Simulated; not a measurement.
# ZnH2SO5: Electric field gradients

The cell is a COD entry, its atoms then relaxed with PBE in this cell.

Space group C2/c (No. 15); a = 6.9250, b = 7.5910, c = 7.5030 Å, β = 116.25°.

```
site  Wyckoff  site symmetry       x       y       z
  Zn       4c             -1  0.2500  0.2500  0.0000
   H       8f              1  0.0882  0.0364  0.7056
   S       4e              2  0.5000  0.0942  0.7500
  O9       8f              1  0.5129  0.2050  0.5932
 O13       8f              1  0.6971  0.9790  0.8376
 O17       4e              2  0.5000  0.6124  0.7500
```

One atom of each set is listed; the run and its k-mesh use a cell of 18 atoms with edges of 5.14, 5.14, 7.50 Å.

Level of theory: DFT, LDA, plane waves and PAW, scalar-relativistic, 420 eV cutoff, Γ-centred 5×5×4 k-points, Fermi–Dirac smearing 0.02 eV.

V_zz is the principal component of the electric field gradient with the largest magnitude, η = (V_xx − V_yy)/V_zz and C_Q = eQV_zz/h.

⁶⁷Zn: I = 5/2, Q = 122.0 mb; ²H: I = 1, Q = 2.858 mb; ³³S: I = 3/2, Q = -69.40 mb; ¹⁷O: I = 5/2, Q = -25.58 mb. Quadrupole moments are those of Pyykkö's year-2017 table.

Q: What field gradients does the calculation give at each kind of site?

A: 

| site | atoms | first shell | V_zz (10²¹ V/m²) | η | C_Q (MHz) |
| --- | --- | --- | --- | --- | --- |
| Zn | 2 | 6 O at 2.06–2.18 Å | 2.05 | 1.00 | 6.05 |
| H | 4 | 1 O at 1.00 Å; also 1 O at 1.71 Å | 3.05 | 0.05 | 0.211 |
| S | 2 | 4 O at 1.48–1.51 Å | -1.27 | 0.88 | 2.12 |
| O9 | 4 | 1 S at 1.48 Å, 1 Zn at 2.08 Å, angle 134° | 13.78 | 0.18 | -8.52 |
| O13 | 4 | 1 S at 1.51 Å, 1 Zn at 2.06 Å; also 1 H at 1.71 Å | 13.79 | 0.33 | -8.53 |
| O17 | 2 | 2 H at 1.00 Å, 2 Zn at 2.18 Å | 8.54 | 0.85 | -5.28 |

At O9 and O13 V_zz points along the shorter of its two bonds, to S (within 6°) in each case. At H V_zz points along its bond to O (within 2°).

At this cell the LDA pressure is -6 GPa, so with LDA the cell would shrink if it were relaxed. The largest force is 0.5 eV/Å, so the atoms aren't at the calculated equilibrium and relaxing them would move these values. The lattice is static: at room temperature water may turn and average the couplings of its hydrogen. The entry's hydrogen positions were far off; the other atoms hardly move on relaxation. Where η is near 1 the sign of V_zz means little.

Hardware: 1 thread of Arm Neoverse V1 (aarch64; 8 cores open to the job, memory cap 3.0 GiB, no GPU), a shared host with a load of 0.6 a core. Wall time 43 s, CPU time 43 s, peak memory 0.6 GiB.
